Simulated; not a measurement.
## LiBr (wurtzite): gap against strain (isotropic on every length)

LiBr (wurtzite), relaxed with r2SCAN in a PAW code, then strained (isotropic on every length; changes of length per length, axes as in the cell below) with the atoms relaxed again within the symmetry that is left. The symmetry is P6_3mc (No. 186, hexagonal); a = 4.158 Å, c = 6.687 Å in the conventional setting, 25.03 Å³ an atom. Li has 4 Br at 2.53–2.54 Å; Br has 4 Li at 2.53–2.54 Å. (Calculated; spin-unpolarised; the phase may be known or hypothetical.)

```
CELL_PARAMETERS angstrom
4.15775 0.00000 0.00000
-2.07887 3.60072 0.00000
0.00000 0.00000 6.68667
ATOMIC_POSITIONS crystal
Li 0.33333 0.66667 0.99773
Li 0.66667 0.33333 0.49773
Br 0.33333 0.66667 0.37727
Br 0.66667 0.33333 0.87727
```

Gaps are the least over each mesh (PBE 12×12×4, r2SCAN 12×12×4, HSE06 6×6×4 when unstrained) and the special points, which keep their unstrained names; stress is the change from the unstrained cell, compression positive.

| strain (%) | gap, PBE (eV) | gap, r2SCAN (eV) | gap, HSE06 (eV) | edges, HSE06 | mean stress, r2SCAN (GPa) | energy rise, r2SCAN (meV/atom) |
| --- | --- | --- | --- | --- | --- | --- |
| -5.96 | 5.498 | 6.221 | 6.718 | Γ | +5.77 | 64.5 |
| -0.81 | 5.038 | 5.708 | 6.222 | Γ | +0.54 | 1.0 |
| 0.0 | 4.975 | 5.638 | 6.153 | Γ | 0.00 | 0.0 |

Question: Estimate the row for a strain of -5.0 %.

Answer:

| strain (%) | gap, PBE (eV) | gap, r2SCAN (eV) | gap, HSE06 (eV) | edges, HSE06 | mean stress, r2SCAN (GPa) | energy rise, r2SCAN (meV/atom) |
| --- | --- | --- | --- | --- | --- | --- |
| -5.0 | 5.405 | 6.115 | 6.617 | Γ | +4.51 | 43.9 |

The runs are scalar-relativistic, without spin-orbit coupling.

The meshes of the hybrids are coarse, so their gaps aren't converged to the digits shown.

Wall times with 4 atoms in the input: PBE single point (4 runs), 1.5 to 16 s each; r2SCAN single point (4 runs), 2.9 to 34 s each; HSE06 single point (4 runs), 26 s to 8.6 min each. They ran on 2 to 4 threads (processor not recorded). Launch command of the longest: `dft run input.yaml --threads 2 --pin off --max-ram 2211MiB --backend cpu --events-out ev --progress --plain --runs-dir out`. The times give a sense of scale, and aren't a controlled comparison. The program was a development build.
